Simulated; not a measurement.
input.yaml

```yaml
crystal:
  lattice:
    - [4.6685867923, 0.0, 0.0]
    - [-2.3342933962, 4.0431147619, 0.0]
    - [0.0, 0.0, 2.5629692001]
  atoms:
    - { symbol: Mo, position: [0.0, 0.0, 1.0] }
    - { symbol: Mo, position: [0.3333333333, 0.6666666667, 0.5] }
    - { symbol: Mo, position: [0.6666666667, 0.3333333333, 0.5] }
hamiltonian:
  xc: pbe
  pseudopotentials:
    kind: paw
    paw:
      Mo: "pseudopotentials/Mo.paw"
basis:
  ecutwfc: 420
  fft_grid_basis: typed
kpoints:
  mp_grid: { grid: [10, 10, 16], shift: [0, 0, 0] }
magnetization:
  spin_polarized: false
scf:
  occupations: { method: fermi_dirac, width: 0.1 }
output:
  stress: true
```

and its output:

```
Engine: dft, x86_64-unknown-linux-gnu
Pseudopotentials: kind: paw
Pseudopotential: Mo, paw, valence charge 14, recommended cutoff 420 eV (normal) 
Functional definition: PBE
  parameter kappa = 0.804
  parameter beta = 0.06672455060314922
  exchange = pbe_x(kappa = kappa, mu = beta*pi^2/3)
  correlation = pbe_c(beta = beta)
Crystal: 3 atoms, lattice volume = 48.378 Å³
Basis set: ecut = 420 eV, 939 PW (Γ)
Bands: 26, of which v1, the nominal top of the filled ones, is band 21 counted from 1 (20 counted from 0)
Symmetry: 24 space group operations
Space group: P6/mmm (ITA 191), of the structure as read, at distance tolerance 3.6e-5 Å
k-points: 126 of 1600
Non-local potential: Mo, projectors of the file, l = 0: 3, l = 1: 2, l = 2: 2, l = 3: 1
PAW form: soft (Blöchl's): semilocal exchange-correlation on the pseudo side does not see the compensation charge
PAW one-centre angular grid: Mo, 590 points (default); XC on 64 Gauss nodes
Initial density: superposition of atomic densities (neutral atoms: chi_scale 0, normalization atom), corrected by the library's trained network
Initial wavefunctions: pseudopotential atomic-orbital guess
Functional: x = pbe(κ = 0.804, μ = 0.2195149727645171), c = pbe(β = 0.06672455060314922)
SCF iter   1: F=—  HF=-14866.935730 eV  |F-HF|=—  |Δ(HF+E_count)|=         —  Δρ=1.08e-2  dr2=1.25e-1  ethr=1.77e-3  ⟨swp⟩=5.0  Hψ=13144  notcnv=0
SCF iter   2: F=—  HF=-14866.931811 eV  |F-HF|=—  |Δ(HF+E_count)|=   3.92e-3  Δρ=8.11e-3  dr2=7.94e-2  ethr=2.98e-4  ⟨swp⟩=1.0  Hψ=4284  notcnv=0
SCF iter   3: F=—  HF=-14866.924661 eV  |F-HF|=—  |Δ(HF+E_count)|=   7.15e-3  Δρ=1.14e-3  dr2=4.47e-4  ethr=1.89e-4  ⟨swp⟩=1.6  Hψ=3481  notcnv=0
SCF iter   4: F=—  HF=-14866.924478 eV  |F-HF|=—  |Δ(HF+E_count)|=   1.83e-4  Δρ=3.73e-4  dr2=4.59e-5  ethr=1.06e-6  ⟨swp⟩=2.0  Hψ=5718  notcnv=0
SCF iter   5: F=—  HF=-14866.924480 eV  |F-HF|=—  |Δ(HF+E_count)|=   2.42e-6  Δρ=1.15e-4  dr2=4.23e-6  ethr=1.09e-7  ⟨swp⟩=2.5  Hψ=4975  notcnv=0
SCF iter   6: F=—  HF=-14866.924481 eV  |F-HF|=—  |Δ(HF+E_count)|=   4.82e-7  Δρ=1.96e-5  dr2=1.54e-7  ethr=1.01e-8  ⟨swp⟩=2.4  Hψ=5078  notcnv=0
SCF iter   7: F=-14866.924481 eV  HF=-14866.924481 eV  |F-HF|=1.98e-10  |Δ(HF+E_count)|=   2.49e-9  Δρ=2.77e-6  dr2=1.34e-9  ethr=2.38e-10  ⟨swp⟩=4.0  Hψ=10202  notcnv=0
SCF 1 converged in 7 iterations: F = -14866.924481 eV  dr2 = 1.34e-9
SCF converged after 7 iterations
Free energy (F): -14866.924481 eV
Harris-Foulkes:  -14866.924481 eV  (|F-HF|=1.98e-10)
Internal energy: -14866.800398 eV  (E = F + TS)
E sigma→0 (E₀):  -14866.862439 eV
Entropy (-TS):   -0.124083 eV (-41.361 meV/atom)
Fermi energy:    20.160933 eV
--- Per-component energies (eV) ---
  E_band       = -191.697821
  E_kinetic    = 1323.157110
  E_local      = -2451.865405  (includes V_loc(G=0)·N_el)
  E_nonlocal   = 430.237486
  E_hartree    = 812.819326
  E_xc         = -549.825124
  E_vxc        = -686.181763  (∫ρ·V_xc dr)
  E_paw        = -9604.387713  (= ΣΔE_a)
  E_vpaw       = -432.684957  (= ΣTr[D̂ρ^β])
  E_aug_tail   = 0.000133  (compensation charges beyond the density's cutoff)
  E_ewald      = -4826.936211
  E_smearing   = -0.124083  (= −TS)
  E_closure    = 0.000000  (closes the sum)
  Σ components = -14866.924481   (vs F -14866.924481, Δ=0.00e0)
--- Stress (GPa, compression-positive) ---
        0.117727       0.000000       0.000000
        0.000000       0.117727       0.000000
        0.000000       0.000000      -0.030141
  P = ⅓ Tr σ = 0.0684 GPa (0.684 kbar)
```

Time and hardware: the PBE equation of state behind this (3 atoms in its input) took 10 s on one thread (processor not recorded). The program was a development build.
